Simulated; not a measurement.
**ScBr3, a known structure type with other elements, at an estimated volume**

```yaml
crystal:
  lattice:
    - [3.31295, 5.73820, 0.00000]
    - [-3.31295, 5.73820, 0.00000]
    - [0.00000, -3.82546, 6.15124]
  atoms:
    - { symbol: Br, position: [0.08200, 0.41530, 0.24600] }
    - { symbol: Br, position: [0.74870, 0.08200, 0.24600] }
    - { symbol: Br, position: [0.41530, 0.74870, 0.24600] }
    - { symbol: Br, position: [0.91800, 0.58470, 0.75400] }
    - { symbol: Br, position: [0.25130, 0.91800, 0.75400] }
    - { symbol: Br, position: [0.58470, 0.25130, 0.75400] }
    - { symbol: Sc, position: [0.33330, 0.33330, 0.99990] }
    - { symbol: Sc, position: [0.66670, 0.66670, 0.00010] }
```

Method: r2SCAN, no spin polarisation; PAW, plane waves to 500 eV, 6×6×6 Γ-centred mesh, fermi-dirac occupations (width 0.1 eV), atoms fixed.

Task: Which atom feels the largest force, and which way?

Result: The largest is on Br3 (and as large on other atoms): 0.43 eV/Å, components (0.37, 0.01, -0.23). It makes 49° with the line to a nearest neighbour, Sc8 at 2.68 Å.

Task: What does the stress say?

Result: The pressure is -0.4 GPa (compression positive), so with the atoms held at these fractions the cell is close to zero pressure.

Task: Give the Bader charges.

Result: Bader charges in e: Sc +1.93, Br -0.64. In the mean Sc gives up most and Br takes most.

Task: What is the character of the valence top and the conduction bottom?

Result: Within 0.7 eV of the edges, the states project mainly on Br p (97 %) below the gap and on Sc d (88 %) above it.

Task: What is the band gap?

Result: The gap is 2.96 eV, indirect (the least direct gap found is 3.21 eV). A semilocal functional usually gives too small a gap.

Origin: a known structure type with other elements, at an estimated volume, so it need not be a known compound.

Run time, from a saved density: 100 s on 1 thread of Intel(R) Xeon(R) Platinum 8488C (Sapphire Rapids), on a shared host, peak memory 1.3 GiB. The time holds forces, stress, Bader, DOS, bands, ELF.
